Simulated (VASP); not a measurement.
Here is a VASP 6.6.1 calculation.

Contents of INCAR:

```
SYSTEM = MgSe
PREC     = Accurate       ! precision mode
ENCUT    = 520            ! plane-wave cutoff, eV
EDIFF    = 1E-7           ! SCF threshold, eV
ISMEAR   = 0              ! smearing method
SIGMA    = 0.03           ! smearing width, eV
LREAL    = .False.        ! projectors in reciprocal space
LASPH    = .True.         ! aspherical terms in the spheres
NELM     = 100            ! most SCF steps
ALGO     = Normal         ! electronic algorithm
ISIF     = 2              ! what is computed and relaxed
LWAVE    = .False.        ! write WAVECAR
LCHARG   = .True.         ! write CHGCAR
MAGMOM   = 0 0 0 0 0 0 0 0 0 0 0 0 0 0 0 0 0 0 0 0 0 0 0 0 0 0 0 0 0 0 0 0 0 0 0 0 ! initial moments
LORBIT   = 11             ! projections on sites
LSORBIT  = .True.         ! spin-orbit coupling
GGA_COMPAT= .False.      
LDIPOL   = .True.       
IDIPOL   = 3            
DIPOL    = 0.5 0.5 0.500
GGA      = PE             ! functional
LVHAR    = .True.       
LVACPOTAV= .True.       
KPAR     = 8
```

The input KPOINTS:

```
regular mesh
0
Gamma
  7 7 1
  0 0 0
```

The input POSCAR:

```
MgSe                                    
1.0
    3.8921703300      0.0000000000      0.0000000000
    0.0000000000      3.8921703300      0.0000000000
    0.0000000000      0.0000000000     27.7609000000
  Mg              Se            
     6     6
Direct
     0.0000000000000000    0.0000000000000000    0.2581149551328563
     0.5000000000000000    0.5000000000000000    0.3475383511317506
     0.0000000000000000    1.0000000000000000    0.4522640185675947
     0.5000000000000000    0.5000000000000000    0.5477359814324055
     0.0000000000000000    0.0000000000000000    0.6524616488682494
     0.5000000000000000    0.5000000000000000    0.7418850448671438
     0.5000000000000000    0.5000000000000000    0.2482557398124516
     0.0000000000000000    0.0000000000000000    0.3527466435455284
     0.5000000000000000    0.5000000000000000    0.4494135091769804
     1.0000000000000000    0.0000000000000000    0.5505864908230197
     0.5000000000000000    0.5000000000000000    0.6472533564544715
     0.0000000000000000    0.0000000000000000    0.7517442601875484
```

Potentials or basis: VASP PAW PBE potentials, release 64 (Mg, Se).

Launch:

```sh
$ cat potpaw_PBE.64/Mg/POTCAR potpaw_PBE.64/Se/POTCAR > POTCAR
$ mpirun -np 8 vasp_ncl > vasp.out
```

Predict the work function of the upper face.

4.99 eV.

Estimate the work function of the lower face.

4.99 eV.

What does it give for the largest force?

0.008 eV/Å.

Predict the net moment.

0.00 μB per cell.

Moments on the atoms (μB; x, y, z):
```
Mg  0.00 0.00 0.00
Mg  0.00 0.00 0.00
Mg  0.00 0.00 0.00
Mg  0.00 0.00 0.00
Mg  0.00 0.00 0.00
Mg  0.00 0.00 0.00
Se  0.00 0.00 0.00
Se  0.00 0.00 0.00
Se  0.00 0.00 0.00
Se  0.00 0.00 0.00
Se  0.00 0.00 0.00
Se  0.00 0.00 0.00
```

Cost: the VASP run behind this needed 7.2 min of wall time on 8 MPI ranks of Intel Xeon Platinum 8488C (Sapphire Rapids). The host was shared, so the time is rough.
